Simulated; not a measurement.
# AlB2-type CaB2

Level of theory: DFT, PBEsol, scalar-relativistic, no spin polarisation; plane waves to 420 eV with PAW datasets, Γ-centred 12×12×8 mesh, 0.05 eV Gaussian smearing. The datasets are the program's generated set soft_2.

```xyz
3
Lattice="3.1996 0.0000 0.0000 -1.5998 2.7709 0.0000 0.0000 0.0000 4.0244" Properties=species:S:1:pos:R:3 pbc="T T T"
Ca    0.0000    0.0000    0.0000
B     0.0000    1.8473    2.0122
B     1.5998    0.9236    2.0122
```

The structure was built from a prototype; whether the compound forms in it isn't claimed.

The cell has space group P6/mmm (read at 0.01 Å). In it the stress is 0.01, 0.01, 0.01, 0.00, 0.00, 0.00 GPa and the largest force component 0.000 eV/Å. Each change below starts from this cell, without further relaxation. Stress is in GPa, positive in compression, in the order xx, yy, zz, yz, xz, xy; energies are counted from the cell above and are free energies with the smearing's entropy, which match forces and stress in a metal.

Question: What happens when atom 2 (B) is moved by 0.20 Å along z?

Answer: The energy changes by 207.8 meV per cell, and the force on it along the shift is -2.080 eV/Å (−F/u = 10.40 eV/Å²). Stress: 1.01, 1.01, 0.74, 0.00, 0.00, 0.00.
```tsv
atom	Fx (eV/Å)	Fy	Fz
Ca1	0.000	0.000	0.792
B2	0.000	0.000	-2.080
B3	0.000	0.000	1.288
```
In a harmonic crystal the energy would rise by −½F·u = ½ × 10.40 × 0.20² eV = 208.0 meV, which matches.

Question: What stress follows from an engineering strain of 2 % in xx, atoms carried along?

Answer: -5.76, -0.89, -0.81, 0.00, 0.00, 0.00 GPa; the energy changes by 12.9 meV per cell.
```
atom  Fx (eV/Å)      Fy     Fz
 Ca1      0.000   0.000  0.000
  B2      0.000   0.066  0.000
  B3      0.000  -0.066  0.000
```
The change of the stress over the strain gives a clamped-atom stiffness of about 288 GPa for this component, a secant value that lies under the elastic constant in tension and over it in compression, by several per cent for each per cent of strain.
In a harmonic crystal the energy would rise by V(½Cε² − σ₀ε), with σ₀ the stress of the unstrained cell, = 12.8 meV, which matches.

Timing: 3 timed runs behind this (PBEsol single point; inputs of 3 atoms) needed 1.8 to 3.3 s of wall time each, on 4 threads (processor not recorded). Launch command: `dft run input.yaml --threads 4 --pin off --max-ram 4096MiB --backend cpu --events-out ev --progress --plain --runs-dir out`. The program was a development build.
